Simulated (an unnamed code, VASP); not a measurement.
**MgO2: VASP beside the unnamed code**

```
Mg O
1.0
    -1.99930    1.99930    2.36353
     1.99930   -1.99930    2.36353
     1.99930    1.99930   -2.36353
Mg O
2 4
Cartesian
  0.0000 0.0000 1.1818
  0.0000 0.0000 3.5453
  2.4953 0.4960 0.0000
  1.5033 0.4960 2.3635
  -0.4960 1.5033 2.3635
  0.4960 1.5033 0.0000
```

Alike in both runs: functional PBE; k mesh 8 × 8 × 8; occupations gaussian, width 0.1 eV; no spin polarisation.

The unnamed code relaxed the structure, and its values are those at the end. VASP's run is a single point on that final structure, the one shown.

|  | VASP | unnamed code |
| --- | --- | --- |
| version | VASP 6.6.1 | unnamed code |
| potentials or method | VASP PAW PBE potentials, release 64 (Mg, O) | scalar-relativistic, plane waves, PAW |
| plane-wave cutoff (eV) | 520 | 420 |
| valence electrons in the cell | 28 | 44 |

The unnamed code gave:

* gap on the k mesh at the Fermi level (eV): 3.86
* least direct gap on the mesh (eV): 4.85
* rms of the force components (eV/Å): 0.003

Question: Estimate VASP's values.

Answer: gap on the k mesh at the Fermi level (eV): 3.81; least direct gap on the mesh (eV): 4.80; rms of the force components (eV/Å): 0.116.

The functional is the same, so the differences come from potentials, cutoffs and numerics. The two sets of potentials don't hold the same shells in valence.

 A k mesh can miss the band edges. PBE gaps usually lie below the measured ones, often by a third to a half.

Time and hardware:

|  | VASP | unnamed code |
| --- | --- | --- |
| wall time | not given | 13 s |
| run on | 1 core | 2 threads |
| processor | AMD EPYC 9R45 (Zen 5) | Intel Xeon at 2.5 GHz (Skylake/Cascade Lake) |
| launch command | `mpirun -np 1 vasp_std > vasp.out` | `dft run input.yaml --threads 2 --pin off --max-ram 5120MiB --backend cpu --events-out ev --progress --plain --runs-dir out` |

Each time is that of a single run on a host shared with other jobs, which can slow it. The unnamed code's time covers its whole relaxation, of 2 steps. The unnamed code was a development build. These times show the scale of the cost.
